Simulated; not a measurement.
# BeBr2: how the settings move a single-point run

Question: which choices in the input matter for BeBr2? The cell is built on a prototype (2H-MoS2 type) and needn't be the phase found in nature.

Program: an electronic-structure code. Level of theory: reference: DFT, HSE06, plane waves, PAW. These are calculated values, not measurements.

3 further runs of the same task are left out: 3 that didn't finish.

## (1) The structure to begin with

The structure is hexagonal, space group P6_3/mmc (No. 194). The conventional cell has a = 3.430 Å, b = 3.430 Å, c = 12.887 Å, α = 90.00°, β = 90.00°, γ = 120.00°. Be (site symmetry -6m2) has 6 Br at 2.50 Å as nearest neighbours. Br (site symmetry 3m) has 3 Be at 2.50 Å as nearest neighbours.

Structure file:

```xyz
6
Lattice="3.4302 0.0000 0.0000 -1.7151 2.9706 0.0000 0.0000 0.0000 12.8866" Properties=species:S:1:pos:R:3 pbc="T T T"
Be    0.0000    1.9804    3.2217
Be    1.7151    0.9902    9.6650
Br    1.7151    0.9902    4.7520
Br    1.7151    0.9902    1.6913
Br    0.0000    1.9804   11.1953
Br    0.0000    1.9804    8.1346
```

## (2) Baseline

Input file input.yaml:

```yaml
crystal:
  lattice:
    - [3.430171782, 0.0, 0.0]
    - [-1.715085891, 2.9706159025, 0.0]
    - [0.0, 0.0, 12.8866321721]
  atoms:
    - { symbol: Be, position: [0.3333333333, 0.6666666667, 0.25] }
    - { symbol: Be, position: [0.6666666667, 0.3333333333, 0.75] }
    - { symbol: Br, position: [0.6666666667, 0.3333333333, 0.3687544865] }
    - { symbol: Br, position: [0.6666666667, 0.3333333333, 0.1312455135] }
    - { symbol: Br, position: [0.3333333333, 0.6666666667, 0.8687544865] }
    - { symbol: Br, position: [0.3333333333, 0.6666666667, 0.6312455135] }
kpoints:
  mp_grid: { grid: [6, 6, 2] }
hamiltonian:
  xc: hse06
scf:
  occupations: { method: fixed }
  n_extra_bands: 5
output:
  forces: true
  stress: true
  eigenvalues: true
```

Run with:

```sh
> dft run input.yaml --threads 4 --pin off --max-ram 4608MiB --backend cpu --events-out ev --progress --plain --runs-dir out
```

## (3) Changing settings: occupations.method cold, occupations.width 0.001

input.yaml: that of step 2 with these lines changed.

```diff
@@ -17,3 +17,3 @@
 scf:
-  occupations: { method: fixed }
+  occupations: { method: cold, width: 0.001 }
   n_extra_bands: 5
```

## (4) Variant: dispersion d3bj

input.yaml: that of step 2 with these lines changed.

```diff
@@ -16,2 +16,3 @@
   xc: hse06
+  dispersion: d3bj
 scf:
```

Q: Predict the outcome of this session. Wanted: for each run, ending; energy change; pressure; gap; force.

As calculated:

```tsv
run	ending	energy change	pressure (GPa)	gap (eV)	force (eV/Å)	cycles	time
reference	converged	0	0.1	3.86	0.21	17	35 s
1: occupations.method cold, occupations.width 0.001	converged	0.0 meV/atom (σ→0)	0.1	3.86	0.21	17	36 s
2: dispersion d3bj	converged	-279.8 meV/atom (offset of the dispersion model)	-1.9	3.86	0.21	17	36 s
```

Residual by cycle in the longest SCF loop of each run; runs are numbered as in the table. The quantity is the density residual dr2, in eV.

```tsv
cycle	reference	run 1	run 2
1	0.0556	0.0543	0.0556
2	0.0184	0.0179	0.0184
3	0.00272	0.00262	0.00272
4	0.0014	0.00133	0.0014
5	1.4e-4	1.3e-4	1.4e-4
6	1.1e-5	1.0e-5	1.1e-5
7	8.0e-6	7.7e-6	8.0e-6
8	1.3e-7	1.5e-7	1.3e-7
```

What this shows: «occupations.method cold, occupations.width 0.001» leaves the energy as it was. The pressure spans -1.9 to 0.1 GPa over the reference and the converged variants.

Cost: 3 timed runs behind this (inputs of 6 atoms) took 35 to 36 s of wall time each, on 4 threads (processor not recorded). For example: HSE06 single point, 35 s. The program was a development build.
